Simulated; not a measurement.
A crystal relaxed with r2SCAN has space group Pmm2 (No. 25) and a = 3.325 Å, b = 6.668 Å, c = 4.720 Å.

```
atom  site       x       y       z
   P    2g  0.0000  0.2389  0.0002
  Xx    2h  0.5000  0.2260  0.7664
   P    1c  0.5000  0.0000  0.5068
  Xx    1a  0.0000  0.0000  0.2648
  Sb    1d  0.5000  0.5000  0.4968
  Xx    1b  0.0000  0.5000  0.1984
```

With r2SCAN the valence top lies at Y and the conduction bottom at Γ–Z (0.35 of the way from Γ), 0.69 eV higher; the smallest vertical gap, at Γ, is 0.76 eV. The HSE06 gap is indirect, 1.20 eV (Y to Γ–Z (0.35 of the way from Γ)), below the direct gap of 1.28 eV at Γ. The PBE gap is indirect, 0.56 eV (Y to Γ–Z (0.33 of the way from Γ)), below the direct gap of 0.64 eV at Γ. Meshes: r2SCAN 8×4×6, HSE06 4×2×4, PBE 8×4×6.

**Question.** Which element is Xx?
A. In
B. B
C. Tl
D. Al

**Answer.** B. Xx is B: B4SbP3 as one 8-atom ordering (Pmm2) on the zincblende lattice. P has 4 B at 1.98–2.02 Å; B has 3 P at 1.94–2.00 Å and 1 Sb at 2.23 Å; P has 4 B at 1.94–2.02 Å; B has 4 P at 2.02 Å; Sb has 4 B at 2.18–2.23 Å and 2 Sb at 3.33 Å; B has 2 P at 1.98 Å and 2 Sb at 2.18 Å.

The calculation is spin-unpolarised, and the structure need not be a phase that has been made.

No spin-orbit coupling is included; it can move band edges with weight on the heavy atoms by tenths of an eV.

Where an edge lies off the special points, it is a point of the mesh or the k point where a search put PBE's edge or least direct gap, reused for the other functionals, whose own edges may lie a little apart; PBE's own value is read along its path and can be a few hundredths of an eV high.

The meshes of the hybrids are coarse, so their gaps aren't converged to the digits shown.

Run times: 6 timed runs behind this (inputs of 8 atoms) took 23 s to 4.6 min of wall time each (median 94 s), on 4 threads of AMD EPYC (Zen 3). For example: PBE band structure, 23 s; r2SCAN single point, 26 s; PBE relaxation, 68 s; r2SCAN relaxation, 2 min; HSE06 single point, 3.7 min. Launch command: `dft run input.yaml --threads 4 --pin off --max-ram 6451MiB --backend cpu --events-out ev --progress --plain --runs-dir out`. The times give a sense of scale, and aren't a controlled comparison. The hosts were shared with other jobs. The program was a development build.
